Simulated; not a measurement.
# ThNF (PbFCl type): other levels of theory at one geometry

Aim: keep the cell of ThNF (PbFCl type) fixed and change the level of theory, to see how the gap and the pressure move. The start comes from a prototype table, not from a measured structure.

Computed with an electronic-structure code (DFT at several levels, plane waves, PAW, unless a step's input says otherwise).

## Step 1: The starting structure

Symmetry: P4/nmm, No. 129, tetragonal system. Conventional cell: a = 4.066 Å, b = 4.066 Å, c = 6.052 Å, α = 90.00°, β = 90.00°, γ = 90.00°. Th (site symmetry 4mm) has 4 N at 2.34 Å and 1 F at 2.41 Å as nearest neighbours. N (site symmetry -4m2) has 4 Th at 2.34 Å as nearest neighbours. F (site symmetry 4mm) has 1 Th at 2.41 Å as nearest neighbours.

As a file:

```
Th N F
1.0
     4.06590    0.00000    0.00000
     0.00000    4.06590    0.00000
     0.00000    0.00000    6.05206
Th N F
2 2 2
Direct
  0.50000 0.00000 0.19124
  0.00000 0.50000 0.80876
  0.00000 0.00000 0.00000
  0.50000 0.50000 0.00000
  0.50000 0.00000 0.58901
  0.00000 0.50000 0.41099
```

An earlier run at PBE left this cell at 16.675 Å³/atom and 0.03 GPa (6×6×4 mesh), gap on the mesh 2.52 eV.

Levels to run: PBE+SOC; r²SCAN; PBEsol; LDA; HSE06. Hardware: 4 threads of an x86-64 CPU, shared host.

## Step 2: PBE+SOC

input.yaml

```yaml
crystal:
  lattice:
    - [4.0658981121, 0.0, 0.0]
    - [0.0, 4.0658981121, 0.0]
    - [0.0, 0.0, 6.0520563149]
  atoms:
    - { symbol: Th, position: [0.5, 0.0, 0.1912384556] }
    - { symbol: Th, position: [0.0, 0.5, 0.8087615444] }
    - { symbol: "N", position: [0.0, 0.0, 0.0] }
    - { symbol: "N", position: [0.5, 0.5, 0.0] }
    - { symbol: F, position: [0.5, 0.0, 0.5890121567] }
    - { symbol: F, position: [0.0, 0.5, 0.4109878433] }
basis:
  ecutwfc: 420
  ecutrho_ratio: 4
kpoints:
  mp_grid: { grid: [6, 6, 4] }
hamiltonian:
  xc: pbe
scf:
  occupations: { method: gaussian, width: 0.05 }
output:
  forces: true
  stress: true
  eigenvalues: true
  populations: true
  hubbard: { sites: [{ species: Th, l: f }] }
  dos: { projected: true, de: 0.02 }
magnetization:
  noncollinear: true
  spin_orbit: true
```

The log of the run:

```text
Warning: RAYON_NUM_THREADS=4 ignored (pool sized by the plan → 4); use --threads N
Th: projections on atomic orbitals take those of the free atom [Xe 4f14 5d10] 5f0 6s2 6p6 6d2 7s2, of charge +0.00 (hamiltonian.pseudopotentials.projection_atoms); the dataset's partial waves leave at most 4.1e-5 of an orbital's norm unspanned inside its sphere
Engine: dft, x86_64-unknown-linux-gnu
Pseudopotentials: kind: paw_fr
Pseudopotential: Th, paw_fr, valence charge 12, recommended cutoff 420 eV (normal), Th.paw#standard-fr
Pseudopotential: N, paw_fr, valence charge 5, recommended cutoff 420 eV (normal), N.paw#standard-fr
Pseudopotential: F, paw_fr, valence charge 7, recommended cutoff 420 eV (normal), F.paw#standard-fr
Functional definition: PBE
  parameter kappa = 0.804
  parameter beta = 0.06672455060314922
  exchange = pbe_x(kappa = kappa, mu = beta*pi^2/3)
  correlation = pbe_c(beta = beta)
non-collinear run that drives no moment, with spin-orbit: no starting moment large enough to seed its density (crystal.atoms[].spin), no starting occupations that ask for one, no magnetisation constraint and no magnetic field, so the semilocal B_xc is pinned to zero
Crystal: 6 atoms, lattice volume = 100.050 Å³
Basis set: ecut = 420 eV, 1957 PW (Γ), exchange–correlation on 60×60×90 points (8 copies of the dense FFT grid, shifted against one another)
Bands: 60, of which v1, the nominal top of the filled ones, is band 48 counted from 1 (47 counted from 0)
Symmetry: 16 space group operations + 16 with time reversal
Magnetic group: BNS 129.412 (UNI 1072), of the structure as read, at distance tolerance 4.6e-5 Å
k-points: 30 of 144
Projection manifold: j_resolved (fully-relativistic pseudo-atomic orbitals)
Non-local potential: Th, projectors of the file, l = 0: 3, l = 1: 4, l = 2: 4, l = 3: 6
Non-local potential: N, projectors of the file, l = 0: 2, l = 1: 4, l = 2: 2
Non-local potential: F, projectors of the file, l = 0: 2, l = 1: 4, l = 2: 2
PAW form: soft (Blöchl's): semilocal exchange-correlation on the pseudo side does not see the compensation charge
PAW one-centre angular grid: Th, 590 points (default); XC on 64 Gauss nodes
PAW one-centre angular grid: N, 110 points (default); XC on 64 Gauss nodes
PAW one-centre angular grid: F, 110 points (default); XC on 64 Gauss nodes
Initial density: superposition of atomic densities (chi_scale 0.1, normalization cell, long waves kept (reshape's long-wave potential 0.22 eV rms))
Initial wavefunctions: pseudopotential atomic-orbital guess
Functional: x = pbe(κ = 0.804, μ = 0.2195149727645171), c = pbe(β = 0.06672455060314922)
SCF iter   1: F=—  HF=-29050.314964 eV  |F-HF|=—  |Δ(HF+E_count)|=         —  Δρ=5.86e-1  dr2=6.62e2  dr2_m=0.00e0 (ungated)  ethr=3.10e-3  |M|=0.00e0 ∫|m|=0.00e0 μB  |m|>n=0.0e0 m-floor=0.0e0 τ_xc=0.0e0  β_m=0.30  ⟨swp⟩=6.0  Hψ=5157  notcnv=0
preconditioner: auto → Kerker (q_TF=auto, 2.414 Å⁻¹)  [metal: Δε(μ)=0.015 eV  Ē_g=10.339 eV  σ=0.050 eV  W_gap=0.17  n_scr=20 (ndim 8)  ℏωp=23.5 eV  f_vac=0.000  D(μ)=16.19/eV (n_scr^D=278)]
spin=Noncollinear: Kerker preconditioning applied to the charge; magnetization (m_x, m_y, m_z) channels mix plain (no charge-response kernel on spin).
SCF iter   2: F=—  HF=-29019.948501 eV  |F-HF|=—  |Δ(HF+E_count)|=    3.04e1  Δρ=1.99e-1  dr2=3.70e1  dr2_m=0.00e0 (ungated)  ethr=3.10e-3  |M|=0.00e0 ∫|m|=0.00e0 μB  |m|>n=0.0e0 m-floor=0.0e0 τ_xc=0.0e0  β_m=0.28  ⟨swp⟩=9.0  Hψ=4856  notcnv=0  defer=132
preconditioner: auto → Resta (q_TF=auto, 2.414 Å⁻¹)  ε∞=3.8  [insulator: Δε(μ)=4.685 eV  Ē_g=14.705 eV  σ=0.050 eV  W_gap=1.00  n_scr=20 (ndim 8)  ℏωp=24.6 eV  f_vac=0.000  D(μ)=0.00/eV (n_scr^D=0)  ε∞_Penn≈3.8]
spin=Noncollinear: Resta preconditioning applied to the charge; magnetization (m_x, m_y, m_z) channels mix plain (no charge-response kernel on spin).
SCF iter   3: F=—  HF=-29012.594739 eV  |F-HF|=—  |Δ(HF+E_count)|=    7.35e0  Δρ=1.02e-1  dr2=1.18e1  dr2_m=0.00e0 (ungated)  ethr=3.10e-3  |M|=0.00e0 ∫|m|=0.00e0 μB  |m|>n=0.0e0 m-floor=0.0e0 τ_xc=0.0e0  β_m=0.47  ⟨swp⟩=5.7  Hψ=2239  notcnv=0  defer=156
SCF iter   4: F=—  HF=-29009.640383 eV  |F-HF|=—  |Δ(HF+E_count)|=    2.95e0  Δρ=2.84e-2  dr2=1.09e0  dr2_m=0.00e0 (ungated)  ethr=3.10e-3  |M|=0.00e0 ∫|m|=0.00e0 μB  |m|>n=0.0e0 m-floor=0.0e0 τ_xc=0.0e0  β_m=0.63  ⟨swp⟩=7.4  Hψ=2704  notcnv=0  defer=158
SCF iter   5: F=—  HF=-29009.433428 eV  |F-HF|=—  |Δ(HF+E_count)|=   2.07e-1  Δρ=7.47e-3  dr2=2.25e-1  dr2_m=0.00e0 (ungated)  ethr=2.28e-3  |M|=0.00e0 ∫|m|=0.00e0 μB  |m|>n=0.0e0 m-floor=0.0e0 τ_xc=0.0e0  β_m=0.69  ⟨swp⟩=5.5  Hψ=1669  notcnv=0  defer=186
SCF iter   6: F=—  HF=-29009.403849 eV  |F-HF|=—  |Δ(HF+E_count)|=   2.96e-2  Δρ=7.31e-3  dr2=1.07e-1  dr2_m=0.00e0 (ungated)  ethr=4.70e-4  |M|=0.00e0 ∫|m|=0.00e0 μB  |m|>n=0.0e0 m-floor=0.0e0 τ_xc=0.0e0  β_m=0.84  ⟨swp⟩=5.0  Hψ=1310  notcnv=0  defer=184
SCF iter   7: F=—  HF=-29009.387103 eV  |F-HF|=—  |Δ(HF+E_count)|=   1.67e-2  Δρ=3.89e-3  dr2=3.07e-2  dr2_m=0.00e0 (ungated)  ethr=2.24e-4  |M|=0.00e0 ∫|m|=0.00e0 μB  |m|>n=0.0e0 m-floor=0.0e0 τ_xc=0.0e0  β_m=0.92  ⟨swp⟩=4.8  Hψ=1462  notcnv=0  defer=184
SCF iter   8: F=—  HF=-29009.380569 eV  |F-HF|=—  |Δ(HF+E_count)|=   6.53e-3  Δρ=1.81e-3  dr2=8.83e-3  dr2_m=0.00e0 (ungated)  ethr=6.40e-5  |M|=0.00e0 ∫|m|=0.00e0 μB  |m|>n=0.0e0 m-floor=0.0e0 τ_xc=0.0e0  β_m=0.96  ⟨swp⟩=4.2  Hψ=1550  notcnv=0  defer=174
SCF iter   9: F=—  HF=-29009.378523 eV  |F-HF|=—  |Δ(HF+E_count)|=   2.05e-3  Δρ=1.07e-3  dr2=2.20e-3  dr2_m=0.00e0 (ungated)  ethr=1.84e-5  |M|=0.00e0 ∫|m|=0.00e0 μB  |m|>n=0.0e0 m-floor=0.0e0 τ_xc=0.0e0  β_m=0.98  ⟨swp⟩=2.9  Hψ=1216  notcnv=0  defer=154
SCF iter  10: F=—  HF=-29009.377829 eV  |F-HF|=—  |Δ(HF+E_count)|=   6.94e-4  Δρ=9.55e-5  dr2=1.06e-5  dr2_m=0.00e0 (ungated)  ethr=4.59e-6  |M|=0.00e0 ∫|m|=0.00e0 μB  |m|>n=0.0e0 m-floor=0.0e0 τ_xc=0.0e0  β_m=0.99  ⟨swp⟩=4.1  Hψ=1601  notcnv=0  defer=166
SCF iter  11: F=—  HF=-29009.377942 eV  |F-HF|=—  |Δ(HF+E_count)|=   1.13e-4  Δρ=2.11e-5  dr2=4.92e-7  dr2_m=0.00e0 (ungated)  ethr=2.20e-8  |M|=0.00e0 ∫|m|=0.00e0 μB  |m|>n=0.0e0 m-floor=0.0e0 τ_xc=0.0e0  β_m=0.99  ⟨swp⟩=2.4  Hψ=1557  notcnv=0  defer=152
SCF iter  12: F=-29009.377943 eV  HF=-29009.377943 eV  |F-HF|=1.22e-8  |Δ(HF+E_count)|=   3.91e-7  Δρ=3.39e-6  dr2=1.23e-8  dr2_m=0.00e0 (ungated)  ethr=2.08e-10  |M|=0.00e0 ∫|m|=0.00e0 μB  |m|>n=0.0e0 m-floor=0.0e0 τ_xc=0.0e0  ⟨swp⟩=25.5  Hψ=7410  notcnv=0
SCF 1 converged in 12 iterations: F = -29009.377943 eV  dr2 = 1.23e-8
SCF converged after 12 iterations
Magnetization: |M| = 0.0000 μB,  M = (+0.0000, +0.0000, +0.0000) μB
Absolute magnetization: 0.0000 μB (∫|m|)
  site 0: m = (+0.0000, +0.0000, +0.0000) μB, |m| = 0.0000 μB  (R = 0.96 Å)
  site 1: m = (+0.0000, +0.0000, +0.0000) μB, |m| = 0.0000 μB  (R = 0.96 Å)
  site 2: m = (+0.0000, +0.0000, +0.0000) μB, |m| = 0.0000 μB  (R = 0.96 Å)
  site 3: m = (+0.0000, +0.0000, +0.0000) μB, |m| = 0.0000 μB  (R = 0.96 Å)
  site 4: m = (+0.0000, +0.0000, +0.0000) μB, |m| = 0.0000 μB  (R = 0.99 Å)
  site 5: m = (+0.0000, +0.0000, +0.0000) μB, |m| = 0.0000 μB  (R = 0.99 Å)
Free energy (F): -29009.377943 eV
Harris-Foulkes:  -29009.377943 eV  (|F-HF|=1.22e-8)
Internal energy: -29009.377943 eV  (E = F + TS)
E sigma→0 (E₀):  -29009.377943 eV
Fermi energy:    12.014553 eV
--- Per-component energies (eV) ---
  E_band       = -40.822252
  E_kinetic    = 1134.690589
  E_local      = -2289.607538  (includes V_loc(G=0)·N_el)
  E_nonlocal   = 550.040829
  E_hartree    = 771.867583
  E_xc         = -1063.160454
  E_vxc        = -716.786179  (∫ρ·V_xc dr)
  E_paw        = -24889.884452  (= ΣΔE_a)
  E_vpaw       = -262.898529  (= ΣTr[D̂ρ^β])
  E_aug_tail   = 0.004291  (compensation charges beyond the density's cutoff)
  E_ewald      = -3223.328791
  E_smearing   = -0.000000  (= −TS)
  E_closure    = 0.000000  (closes the sum)
  Σ components = -29009.377943   (vs F -29009.377943, Δ=0.00e0)
--- Forces (eV/Å), atoms counted from 1 ---
  atom   1  Th     0.00000000     0.00000000    -0.03814801
  atom   2  Th     0.00000000     0.00000000     0.03814801
  atom   3  N      0.00000000     0.00000000    -0.00000000
  atom   4  N      0.00000000     0.00000000    -0.00000000
  atom   5  F      0.00000000     0.00000000    -0.05150294
  atom   6  F      0.00000000     0.00000000     0.05150294
  max |Σ_I F_I| component: 6.25e-17 eV/Å
--- Stress (GPa, compression-positive) ---
       -0.113405       0.000000       0.000000
        0.000000      -0.113405       0.000000
        0.000000       0.000000      -0.605402
  P = ⅓ Tr σ = -0.2774 GPa (-2.774 kbar)
--- Band table (eV; the first three rows and the last of 30) ---
  k-point 0: bands = ["-26.7199", "-26.7199", "-26.5720", "-26.5720", "-12.4655", "-12.4655", "-12.1244", "-12.1244", "-10.5782", "-10.5782", "-10.2320", "-10.2320", "-4.7830", "-4.7830", "-3.5173", "-3.5173", "-2.7040", "-2.7040", "-2.6116", "-2.6116", "-1.5080", "-1.5080", "0.4550", "0.4550", "5.8775", "5.8775", "5.9381", "5.9381", "6.0336", "6.0336", "6.2278", "6.2278", "6.7800", "6.7800", "6.8180", "6.8180", "7.8939", "7.8939", "8.1988", "8.1988", "8.4709", "8.4709", "9.1877", "9.1877", "10.0826", "10.0826", "10.1667", "10.1667", "13.2597", "13.2597", "13.5303", "13.5303", "14.2101", "14.2101", "14.7379", "14.7379", "14.8617", "14.8617", "15.0624", "15.0624"]
  k-point 1: bands = ["-26.7163", "-26.7163", "-26.5757", "-26.5757", "-12.4585", "-12.4585", "-12.1479", "-12.1479", "-10.6037", "-10.6037", "-10.1890", "-10.1890", "-4.7620", "-4.7620", "-3.4943", "-3.4943", "-2.6422", "-2.6422", "-2.6420", "-2.6420", "-1.5073", "-1.5073", "0.3506", "0.3506", "5.6904", "5.6904", "5.8887", "5.8887", "5.9598", "5.9598", "6.3536", "6.3536", "6.7877", "6.7877", "6.8292", "6.8292", "8.0623", "8.0623", "8.1669", "8.1669", "8.4728", "8.4728", "9.1175", "9.1175", "10.1404", "10.1404", "10.2418", "10.2418", "13.4302", "13.4302", "13.7602", "13.7602", "14.2129", "14.2129", "14.6222", "14.6222", "14.6702", "14.6702", "15.0220", "15.0220"]
  k-point 2: bands = ["-26.7125", "-26.7125", "-26.5795", "-26.5795", "-12.4496", "-12.4496", "-12.1735", "-12.1735", "-10.6231", "-10.6231", "-10.1520", "-10.1520", "-4.7407", "-4.7407", "-3.4697", "-3.4697", "-2.6744", "-2.6744", "-2.5765", "-2.5765", "-1.5067", "-1.5067", "0.2435", "0.2435", "5.4707", "5.4707", "5.8931", "5.8931", "5.9830", "5.9830", "6.3799", "6.3799", "6.7958", "6.7958", "6.8359", "6.8359", "8.1354", "8.1354", "8.2354", "8.2354", "8.4467", "8.4467", "9.0630", "9.0630", "10.1933", "10.1933", "10.3019", "10.3019", "13.8726", "13.8726", "14.1527", "14.1527", "14.1908", "14.1908", "14.2671", "14.2671", "14.2941", "14.2941", "15.0260", "15.0260"]
  k-point 29: bands = ["-26.6005", "-26.6005", "-26.6005", "-26.6005", "-12.3022", "-12.3022", "-12.3022", "-12.3022", "-10.6303", "-10.6303", "-10.6303", "-10.6303", "-5.0722", "-5.0722", "-5.0722", "-5.0722", "-3.2019", "-3.2019", "-3.2019", "-3.2019", "1.4480", "1.4480", "1.4480", "1.4480", "5.5154", "5.5154", "5.5154", "5.5154", "5.6191", "5.6191", "5.6191", "5.6191", "6.8819", "6.8819", "6.8819", "6.8819", "9.0627", "9.0627", "9.0627", "9.0627", "9.7970", "9.7970", "9.7970", "9.7970", "10.4514", "10.4514", "10.4514", "10.4514", "14.2945", "14.2945", "14.2945", "14.2945", "14.3780", "14.3780", "14.3780", "14.3780", "14.9835", "14.9835", "14.9835", "14.9835"]
--- Löwdin populations: 6 sites ---
  site symbol       q [e]
     0     Th     10.9761
     1     Th     10.9761
     2      N      5.4933
     3      N      5.4933
     4      F      7.4719
     5      F      7.4719
  spilling = 0.002448 (of n_electrons = 48.000000)
--- Occupation matrices: 2 shells (Löwdin-built; ε = 2.00e-2, provisional) ---
  Th0 f_5F: site group C4v (4mm)
  Th0 f_5F spinor Tr n = 0.6789  λ = 0.031 0.031 0.037 0.037 0.037 0.037 0.037 0.037 0.060 0.060 0.065 0.065 0.073 0.073  [8× xyz 0.25 E1/2(0.50) | 6× z(x2-y2) 0.33 E3/2(0.67)]
  Th1 f_5F: site group C4v (4mm)
  Th1 f_5F spinor Tr n = 0.6789  λ = 0.031 0.031 0.037 0.037 0.037 0.037 0.037 0.037 0.060 0.060 0.065 0.065 0.073 0.073  [8× xyz 0.25 E1/2(0.50) | 6× z(x2-y2) 0.33 E3/2(0.67)]
  Tr n, λ and their labels are of the run-group-symmetrised matrices; stabiliser: 32 of 32 elements of G0×{1,Θ} (closed), max defect 2.9e-16 at τ = 4.2e-3
```

It took 15 s on 4 threads of an x86-64 CPU, shared host; peak memory 1 GiB.

In short: volume 16.675 Å³/atom, pressure -0.28 GPa, gap on the mesh 2.49 eV.

The density of states, summed over windows 1 eV wide (valence-band top at zero):

```tsv
from	to	total	F 2p	N 2p	Th 6d	Th 5f
-7	-6	0.00	0.00	0.00	0.00	0.00
-6	-5	1.92	1.53	0.06	0.23	0.02
-5	-4	9.41	8.24	0.19	0.54	0.14
-4	-3	0.67	0.65	0.00	0.01	0.01
-3	-2	3.53	0.23	2.01	0.85	0.18
-2	-1	5.40	0.27	3.18	1.17	0.38
-1	0	3.06	0.07	2.02	0.27	0.47
0	1	0.00	0.00	0.00	0.00	0.00
1	2	0.00	0.00	0.00	0.00	0.00
2	3	0.13	0.00	0.00	0.02	0.05
```

The shells' filling, with natural orbitals sorted by occupation:

```tsv
shell	channel	electrons	over 0.8	0.2 to 0.8	under 0.2
Th 5f (atom 1)	both spins	0.68	0	0	14
```

## Step 3: r²SCAN

Edit input.yaml of step 2 so:

```diff
@@ -13,3 +13,3 @@
 basis:
-  ecutwfc: 420
+  ecutwfc: 500
   ecutrho_ratio: 4
@@ -18,3 +18,3 @@
 hamiltonian:
-  xc: pbe
+  xc: r2scan
 scf:
@@ -27,5 +27 @@
   hubbard: { sites: [{ species: Th, l: f }] }
-  dos: { projected: true, de: 0.02 }
-magnetization:
-  noncollinear: true
-  spin_orbit: true
```

The log of the run (excerpt; [...] marks lines left out):

```text
Warning: RAYON_NUM_THREADS=4 ignored (pool sized by the plan → 4); use --threads N
Th: projections on atomic orbitals take those of the free atom [Xe 4f14 5d10] 5f0 6s2 6p6 6d2 7s2, of charge +0.00 (hamiltonian.pseudopotentials.projection_atoms); the dataset's partial waves leave at most 9.8e-5 of an orbital's norm unspanned inside its sphere
[...]
Pseudopotentials: kind: paw
Pseudopotential: Th, paw, valence charge 12, recommended cutoff 500 eV (meta_gga), Th.paw
Pseudopotential: N, paw, valence charge 5, recommended cutoff 500 eV (meta_gga), N.paw
Pseudopotential: F, paw, valence charge 7, recommended cutoff 500 eV (meta_gga), F.paw
Functional definition: r2SCAN
[...]
Crystal: 6 atoms, lattice volume = 100.050 Å³
Basis set: ecut = 500 eV, 2575 PW (Γ), exchange–correlation on 120×120×180 points (64 copies of the dense FFT grid, shifted against one another)
[...]
--- Stress (GPa, compression-positive) ---
       -1.467008       0.000000       0.000000
        0.000000      -1.467008       0.000000
        0.000000       0.000000      -1.262653
  P = ⅓ Tr σ = -1.3989 GPa (-13.989 kbar)
--- Band table (eV; the first three rows and the last of 30) ---
[...]
--- Löwdin populations: 6 sites ---
  site symbol       q [e]
     0     Th     10.9094
     1     Th     10.9094
     2      N      5.5289
     3      N      5.5289
     4      F      7.5016
     5      F      7.5016
  spilling = 0.002502 (of n_electrons = 48.000000)
--- Occupation matrices: 2 shells (Löwdin-built; ε = 2.00e-2, provisional) ---
  Th0 f_5F: site group C4v (4mm)
  Th0 f_5F -      Tr n = 0.3308  λ = 0.029 0.035 0.035 0.036 0.061 0.061 0.073  [4× z3 0.25 E(0.50) | 3× z(x2-y2) 0.33 E(0.67)]
  Th1 f_5F: site group C4v (4mm)
  Th1 f_5F -      Tr n = 0.3308  λ = 0.029 0.035 0.035 0.036 0.061 0.061 0.073  [4× z3 0.25 E(0.50) | 3× z(x2-y2) 0.33 E(0.67)]
  Tr n, λ and their labels are of the run-group-symmetrised matrices; stabiliser: 32 of 32 elements of G0×{1,Θ} (closed), max defect 2.0e-16 at τ = 4.2e-3
```

Wall time 5.2 s (4 threads of an x86-64 CPU, shared host); peak memory 0.69 GiB.

In short: volume 16.675 Å³/atom, pressure -1.40 GPa, gap on the mesh 2.88 eV.

## Step 4: PBEsol

Edit input.yaml of step 3 so:

```diff
@@ -13,3 +13,3 @@
 basis:
-  ecutwfc: 500
+  ecutwfc: 420
   ecutrho_ratio: 4
@@ -18,3 +18,3 @@
 hamiltonian:
-  xc: r2scan
+  xc: pbesol
 scf:
```

The log of the run (excerpt; [...] marks lines left out):

```text
Warning: RAYON_NUM_THREADS=4 ignored (pool sized by the plan → 4); use --threads N
Th: projections on atomic orbitals take those of the free atom [Xe 4f14 5d10] 5f0 6s2 6p6 6d2 7s2, of charge +0.00 (hamiltonian.pseudopotentials.projection_atoms); the dataset's partial waves leave at most 9.8e-5 of an orbital's norm unspanned inside its sphere
[...]
[... 1 set-up line as earlier in the session ...]
Pseudopotential: Th, paw, valence charge 12, recommended cutoff 420 eV (normal), Th.paw
Pseudopotential: N, paw, valence charge 5, recommended cutoff 420 eV (normal), N.paw
Pseudopotential: F, paw, valence charge 7, recommended cutoff 420 eV (normal), F.paw
Functional definition: PBEsol
[...]
Crystal: 6 atoms, lattice volume = 100.050 Å³
Basis set: ecut = 420 eV, 1957 PW (Γ), exchange–correlation on 60×60×90 points (8 copies of the dense FFT grid, shifted against one another)
[...]
--- Stress (GPa, compression-positive) ---
       -4.178510       0.000000       0.000000
        0.000000      -4.178510       0.000000
        0.000000       0.000000      -4.616212
  P = ⅓ Tr σ = -4.3244 GPa (-43.244 kbar)
--- Band table (eV; the first three rows and the last of 30) ---
[...]
--- Löwdin populations: 6 sites ---
  site symbol       q [e]
     0     Th     11.0304
     1     Th     11.0304
     2      N      5.4539
     3      N      5.4539
     4      F      7.4576
     5      F      7.4576
  spilling = 0.002424 (of n_electrons = 48.000000)
--- Occupation matrices: 2 shells (Löwdin-built; ε = 2.00e-2, provisional) ---
  Th0 f_5F: site group C4v (4mm)
  Th0 f_5F -      Tr n = 0.3485  λ = 0.032 0.037 0.038 0.038 0.064 0.064 0.075  [4× z3 0.25 E(0.50) | 3× z(x2-y2) 0.33 E(0.67)]
  Th1 f_5F: site group C4v (4mm)
  Th1 f_5F -      Tr n = 0.3485  λ = 0.032 0.037 0.038 0.038 0.064 0.064 0.075  [4× z3 0.25 E(0.50) | 3× z(x2-y2) 0.33 E(0.67)]
  Tr n, λ and their labels are of the run-group-symmetrised matrices; stabiliser: 32 of 32 elements of G0×{1,Θ} (closed), max defect 2.1e-16 at τ = 4.2e-3
```

It took 2.7 s on 4 threads of an x86-64 CPU, shared host; peak memory 0.52 GiB.

Read off: volume 16.675 Å³/atom, pressure -4.32 GPa, gap on the mesh 2.39 eV.

(Part 1 of 2 ends here.)
